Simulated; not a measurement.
# AlCr2: the cost of one run

Program: an electronic-structure code. Level of theory: DFT PBE, scalar-relativistic, plane waves, PAW. These are calculated values, not measurements.

3 further runs of the same task are left out: 1 that didn't finish, 2 set aside as unsound or not needed.

## Step 1: The system as given

It takes space group I4/mmm (No. 139, tetragonal). The conventional cell has a = 2.955 Å, b = 2.955 Å, c = 8.651 Å, α = 90.00°, β = 90.00°, γ = 90.00°. Around Al (site symmetry 4/mmm) lie 10 Cr at 2.63 to 2.73 Å and 4 Al at 2.96 Å. Around Cr (site symmetry 4mm) lie 4 Cr at 2.38 Å and 5 Al at 2.63 to 2.73 Å.

Coordinates:

```
Al Cr
1.0
    -1.47762    1.47762    4.32531
     1.47762   -1.47762    4.32531
     1.47762    1.47762   -4.32531
Al Cr
1 2
Direct
  0.00000 0.00000 0.00000
  0.31550 0.31550 0.00000
  0.68450 0.68450 0.00000
```

It goes back to an entry of the Materials Project, which need not be the stable form.

It is the result of an earlier relaxation at this level (volume 12.59 Å³/atom; gap on the mesh: none (metal)).

## Step 2: Zero of the scan

input.yaml

```yaml
crystal:
  lattice:
    - [-1.4776213167, 1.4776213167, 4.3253112075]
    - [1.4776213167, -1.4776213167, 4.3253112075]
    - [1.4776213167, 1.4776213167, -4.3253112075]
  atoms:
    - { symbol: Al, position: [0.0, 0.0, 0.0] }
    - { symbol: Cr, position: [0.3154958517, 0.3154958517, 0.0] }
    - { symbol: Cr, position: [0.6845041483, 0.6845041483, 0.0] }
basis:
  ecutwfc: 420
kpoints:
  mp_grid: { grid: [22, 22, 22] }
hamiltonian:
  xc: pbe
scf:
  occupations: { method: gaussian, width: 0.15 }
output:
  forces: true
  stress: true
  eigenvalues: true
```

Command:

```sh
$ dft run input.yaml --threads 1 --pin off --max-ram 2560MiB --backend cpu --events-out ev --progress --plain --runs-dir out
```

What time and memory should one allow on 1 thread of Arm Neoverse V2, shared host?

About 20 s, with a peak of 0.72 GiB.
